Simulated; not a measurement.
# TePd (P-6m2): reference runs

Reference runs on TePd: the cell as given.

Everything below comes from runs of the program. Logs are shortened: lines on timing, memory, paths and dates and some standing lists are left out, and cuts for length are marked.

## (1) The crystal as given

The structure is hexagonal, space group P-6m2 (No. 187). Conventional cell: a = 4.035 Å, b = 4.035 Å, c = 3.938 Å, α = 90.00°, β = 90.00°, γ = 120.00°. Around Pd (site symmetry -6m2) lie 6 Te at 3.05 Å. Around Te (site symmetry -6m2) lie 6 Pd at 3.05 Å.

Measurements of this composition are mostly on another form, of space group No. 194.

## (2) Single point, PBE

input.yaml

```yaml
crystal:
  lattice:
    - [4.03477234, 0.0, 0.0]
    - [-2.01738617, 3.49421534, 0.0]
    - [0.0, 0.0, 3.9377379]
  atoms:
    - { symbol: Pd, position: [0.0, 0.0, 0.0] }
    - { symbol: Te, position: [0.6666666667, 0.3333333333, 0.5] }
kpoints:
  mp_grid: { grid: [8, 8, 7] }
scf:
  occupations: { method: fermi_dirac, width: 0.05 }
hamiltonian:
  xc: pbe
  pseudopotentials: { kind: all_electron, lapw: { basis_error: 0.001 } }
output:
  forces: true
  stress: true
  eigenvalues: true
  populations: true
```

Potentials or basis: all-electron LAPW, scalar-relativistic.

Command:

```bash
> dft run input.yaml --threads 1 --pin off --max-ram 3072MiB --backend cpu --events-out ev --progress --plain --runs-dir out
```

Log:

```text
Warning: RAYON_NUM_THREADS=1 ignored (pool sized by the plan → 1); use --threads N
Pd: projections on atomic orbitals take those of the free atom 1s2 2s2 2p6 3s2 3p6 3d10 4s2 4p6 4d10, of charge +0.00 (hamiltonian.pseudopotentials.projection_atoms)
Te: projections on atomic orbitals take those of the free atom 1s2 2s2 2p6 3s2 3p6 3d10 4s2 4p6 4d10 5s2 5p4, of charge +0.00 (hamiltonian.pseudopotentials.projection_atoms)
LAPW: plane waves up to 7.330 Å⁻¹, error target 1.0e-3 eV per atom; small_component_spin mean_spin; Pd in spheres of 1.546 Å, 18 of its electrons in bands, Dirac shells []; Te in spheres of 1.504 Å, 24 of its electrons in bands, Dirac shells [] (how accurate: hamiltonian.pseudopotentials.lapw.basis_error, Limitations)
Engine: dft, aarch64-unknown-linux-gnu
Pseudopotentials: kind: all_electron
Pseudopotential: Pd, LAPW, valence charge 18, lapw/all_electron/scalar/gaussian/Pd, Koelling and Harmon's equation, gaussian nucleus
Pseudopotential: Te, LAPW, valence charge 24, lapw/all_electron/scalar/gaussian/Te, Koelling and Harmon's equation, gaussian nucleus
Functional definition: PBE
  parameter kappa = 0.804
  parameter beta = 0.06672455060314922
  exchange = pbe_x(kappa = kappa, mu = beta*pi^2/3)
  correlation = pbe_c(beta = beta)
Crystal: 2 atoms, lattice volume = 55.516 Å³
Basis set: ecut = 204.68583185987737 eV, 393 PW (Γ), exchange–correlation at level 2
Bands: 26, of which v1, the nominal top of the filled ones, is band 21 counted from 1 (20 counted from 0)
Symmetry: 12 space group operations
Space group: P-6m2 (ITA 187), of the structure as read, at distance tolerance 3.8e-5 Å
k-points: 40 of 448 (time reversal used)
Non-local potential: Pd, projectors of the file, none
Non-local potential: Te, projectors of the file, none
Initial density: superposition of atomic densities (chi_scale 0.1, normalization cell, long waves kept (reshape's long-wave potential 0.00 eV rms))
Initial wavefunctions: plane waves of lowest kinetic energy (no species holds an atomic orbital)
Functional: x = pbe(κ = 0.804, μ = 0.2195149727645171), c = pbe(β = 0.06672455060314922)
iter 1 solved again at ethr=5.53e-3 eV; its pass at ethr=1.00e-1 eV (dr2=2.32e0 eV) is discarded
SCF iter   1: F=—  HF=-322192.467922 eV  |F-HF|=—  |Δ(HF+E_count)|=         —  Δρ=4.44e-2  dr2=2.33e0  ethr=5.53e-3  ⟨swp⟩=2.0  Hψ=6934  notcnv=0
preconditioner: auto → LDOS  [metal: Δε(μ)=0.042 eV  Ē_g=7.730 eV  σ=0.050 eV  W_gap=0.20  n_scr=20 (ndim 8)  ℏωp=19.9 eV  f_vac=0.074  D(μ)=1.95/eV (n_scr^D=20)  β→1.0]
iter 2 solved again at ethr=1.61e-4 eV; its pass at ethr=5.53e-3 eV (dr2=6.77e-2 eV) is discarded
SCF iter   2: F=—  HF=-322191.250988 eV  |F-HF|=—  |Δ(HF+E_count)|=    1.22e0  Δρ=8.75e-3  dr2=6.78e-2  ethr=1.61e-4  ⟨swp⟩=2.0  Hψ=5453  notcnv=0
SCF iter   3: F=—  HF=-322190.889613 eV  |F-HF|=—  |Δ(HF+E_count)|=   3.61e-1  Δρ=5.45e-3  dr2=3.21e-2  ethr=1.61e-4  ⟨swp⟩=3.0  Hψ=3668  notcnv=0
SCF iter   4: F=—  HF=-322190.838538 eV  |F-HF|=—  |Δ(HF+E_count)|=         —  Δρ=1.62e-3  dr2=2.92e-3  ethr=7.64e-5  ⟨swp⟩=2.0  Hψ=3055  notcnv=0
the basis was enlarged: its passes take 181.6 KiB over the memory plan, 1 of 1 planned eigensolver slots
SCF iter   5: F=—  HF=-322190.836898 eV  |F-HF|=—  |Δ(HF+E_count)|=   1.64e-3  Δρ=3.26e-4  dr2=9.86e-5  ethr=6.95e-6  ⟨swp⟩=2.0  Hψ=3054  notcnv=0
SCF iter   6: F=—  HF=-322190.836874 eV  |F-HF|=—  |Δ(HF+E_count)|=   2.37e-5  Δρ=8.62e-5  dr2=4.54e-6  ethr=2.35e-7  ⟨swp⟩=2.0  Hψ=3053  notcnv=0
SCF iter   7: F=—  HF=-322190.836875 eV  |F-HF|=—  |Δ(HF+E_count)|=   8.98e-7  Δρ=2.15e-5  dr2=1.48e-7  ethr=1.08e-8  ⟨swp⟩=2.6  Hψ=3077  notcnv=0
SCF iter   8: F=-322190.836876 eV  HF=-322190.836876 eV  |F-HF|=1.05e-9  |Δ(HF+E_count)|=   5.15e-7  Δρ=2.37e-6  dr2=2.93e-9  ethr=3.53e-10  ⟨swp⟩=3.0  Hψ=3344  notcnv=0
SCF 1 converged in 8 iterations: F = -322190.836876 eV  dr2 = 2.93e-9
SCF converged after 8 iterations
Free energy (F): -322190.836876 eV
Harris-Foulkes:  -322190.836876 eV  (|F-HF|=1.05e-9)
Internal energy: -322190.821502 eV  (E = F + TS)
E sigma→0 (E₀):  -322190.829189 eV
Entropy (-TS):   -0.015374 eV (-7.687 meV/atom)
Fermi energy:    11.621967 eV
--- Per-component energies (eV) ---
  E_band       = -1380.025973
  E_kinetic    = 338538.931214
  E_xc         = -8711.461631
  E_electrostatic = -652018.291085  (all electrons and nuclei)
  E_smearing   = -0.015374  (= −TS)
  E_closure    = 0.000000  (closes the sum)
  E_atoms      = -322184.197872  (free atoms, spherical and without spin; not in F)
  Σ components = -322190.836876   (vs F -322190.836876, Δ=0.00e0)
  Basis errors (estimates in eV, not in F): energy 3.5e-4 per atom: plane waves 3.1e-4 (1.7e-4 summed), levels above the bands 3.6e-74, relativity 6.1e-8, radial functions 3.6e-5, core shells 2.1e-7; eigenvalues (radial functions only) 6.5e-7; not estimated: angular momenta, meshes, grids; target (lapw.basis_error) 1.0e-3; muffin-tin radii Pd 1.546 Å, Te 1.504 Å
--- Forces (eV/Å), atoms counted from 1 ---
  atom   1  Pd    -0.00000000    -0.00000000     0.00000000
  atom   2  Te     0.00000000    -0.00000000     0.00000000
  max |Σ_I F_I| component: 2.54e-17 eV/Å
--- Stress (GPa, compression-positive) ---
       -9.512314       0.000000       0.000000
        0.000000      -9.512314       0.000000
        0.000000       0.000000     -14.403614
  P = ⅓ Tr σ = -11.1427 GPa (-111.427 kbar)
--- Band table (eV; the first three rows and the last of 40) ---
  k-point 0: bands = ["-148.2077", "-98.2429", "-98.2429", "-98.2369", "-72.0776", "-37.9033", "-37.7941", "-37.7941", "-25.5481", "-25.5481", "-25.5438", "-25.5397", "-25.5397", "-0.2513", "9.0205", "9.0205", "9.1294", "9.7528", "9.7528", "10.5457", "12.3810", "12.3810", "13.2481", "17.8027", "18.3803", "18.3803"]
  k-point 1: bands = ["-148.2077", "-98.2429", "-98.2429", "-98.2369", "-72.0776", "-37.9038", "-37.7940", "-37.7940", "-25.5481", "-25.5481", "-25.5429", "-25.5399", "-25.5399", "-0.1394", "8.7539", "9.0622", "9.0622", "9.6836", "9.6836", "9.9442", "12.4332", "12.4332", "14.2507", "18.3327", "18.5633", "18.5633"]
  k-point 2: bands = ["-148.2077", "-98.2429", "-98.2429", "-98.2369", "-72.0776", "-37.9049", "-37.7940", "-37.7940", "-25.5482", "-25.5482", "-25.5410", "-25.5402", "-25.5402", "0.1413", "7.5046", "9.1220", "9.1220", "9.5928", "9.5928", "9.9074", "12.5024", "12.5024", "15.5119", "19.0858", "19.1371", "19.1371"]
  k-point 39: bands = ["-148.2077", "-98.2429", "-98.2429", "-98.2369", "-72.0775", "-37.9054", "-37.7959", "-37.7953", "-25.5467", "-25.5456", "-25.5415", "-25.5411", "-25.5375", "1.1356", "7.6100", "7.7510", "8.6159", "9.7947", "10.1017", "10.2438", "11.0023", "11.9477", "13.1316", "14.9283", "19.1941", "21.4554"]
--- Löwdin populations: 2 sites ---
  site symbol       q [e]
     0     Pd     45.3324
     1     Te     52.4561
  spilling = 0.002159 (of n_electrons = 98.000000)
```

Run time: 34 s. Hardware: 1 thread of Arm Neoverse N1, shared host; peak memory 0.32 GiB.

Results:

```
Free energy            : -322190.8369 eV
Pressure               : -11.1 GPa
Band gap on the k mesh : none (metal or under the smearing width)
Loewdin charges        : Pd +0.67; Te -0.46 e
```

Stress tensor (GPa, compression positive):
```
 -9.51   0.00   0.00
  0.00  -9.51   0.00
  0.00   0.00 -14.40
```

Caveat: the atomic charges don't sum to the cell's charge. The run has no spin-orbit coupling, so splittings on Te are missing.
